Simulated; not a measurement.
# Electric field gradients in InGaAsP

Computed with an electronic-structure code, DFT PBE, scalar-relativistic, plane waves, PAW. Plane waves to 420 eV; Γ-centred k mesh 12×12×12; Fermi-Dirac smearing of 0.15 eV. No spin polarisation.

Relaxed structure:
```
In Ga P As
1.0
     2.06507    1.19227    6.80427
    -2.06507    1.19227    6.80427
     0.00000   -2.38454    6.80427
In Ga P As
1 1 1 1
Direct
  0.49668 0.49668 0.49668
  0.00218 0.00218 0.00218
  0.37035 0.37035 0.37035
  0.88078 0.88078 0.88078
```

The cell was built by swapping an element in a database structure (itself possibly hypothetical) and relaxing; it need not be the stable form of this composition. In a metal these results depend on the k mesh and the smearing. Spin–orbit coupling is left out, which matters for gradients at heavy nuclei.

Question: Give V_zz (10²¹ V/m²) and the asymmetry η at each distinct site.

Answer:
```json
{"atom": "In (atom 1)", "V_zz": "-0.454", "η": "0.00"}
{"atom": "Ga (atom 2)", "V_zz": "-0.568", "η": "0.00"}
{"atom": "P (atom 3)", "V_zz": "-1.62", "η": "0.00"}
{"atom": "As (atom 4)", "V_zz": "4.67", "η": "0.00"}
```

The bands only touch here, so at this level the crystal is a zero-gap semiconductor or semimetal, not an ordinary metal; spin–orbit coupling, left out, can open or move such a gap.

Cost: 1 run of about 0.48 core-minutes, on Intel Xeon Platinum 8488C (Sapphire Rapids) (shared hosts).